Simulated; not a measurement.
**Strength of the B–O bond: C3H9BO → C3H6O + BH3**

Species: C3H9BO `[BH3-][O+]=C(C)C`, singlet; C3H6O (acetone) `CC(C)=O`, singlet; BH3 (borane) `B`, singlet. 

Shapes, held fixed at every level: PBE0-D4/def2-TZVP. Programs: an electronic-structure code. The zero-point and thermal change to 298 K, harmonic and unscaled (PBE0-D4/def2-TZVP), is -11.1 kJ/mol.

(1) Estimate ΔH(298 K) of this reaction.

## Answers

(1) The highest level, CCSD(T)/CBS estimate, gives ΔH(298 K) = +72.5 kJ/mol; the levels span +65.3 to +152.3. A fragment pairs its electrons up again, so this isn't a typical strength of such a bond. The column of differences is taken from that level and isn't an error. No measured value is set beside it here. The CBS estimate extrapolates MP2 from def2-TZVPP and def2-QZVPP and adds CCSD(T) − MP2 in the triple-zeta set, cores frozen. Core time is wall time times threads, on shared x86 and Arm servers, and rough.

```tsv
level	kind	ΔH(298 K) (kJ/mol)	less CCSD(T)/CBS estimate	core time (sum over the molecules)
SPW92/def2-TZVPP	LDA	+152.3	+79.8	34 s
PBE0-D4/def2-TZVPP	global hybrid	+91.6	+19.1	55 s
wB97M-V/def2-TZVPP	range-separated hybrid	+80.5	+8.0	2.9 min
B2PLYP/def2-TZVPP	double hybrid	+66.8	-5.7	1.9 min
CCSD(T)/def2-TZVPP	coupled cluster or CI	+73.1	+0.6	26 min
CCSD/def2-TZVPP	coupled cluster or CI	+65.3	-7.2	–
CCSD(T)/CBS estimate	coupled cluster or CI	+72.5	0.0	33 min
```

Run times: 18 of the runs behind this (inputs of 4 to 14 atoms) needed 0.35 s to 8.9 min of wall time each (median 6.8 s), on 2 to 4 threads of Intel Xeon at 2.5 GHz (where recorded). Among them: PBE0-D4/def2-TZVPP single point (3 runs), 0.45 to 12 s each; PBE0-D4/def2-TZVP vibrational analysis (3 runs), 3.5 s to 8.9 min each. Each time covers all that its run computed. Some hosts were shared with other jobs. The program was a development build.
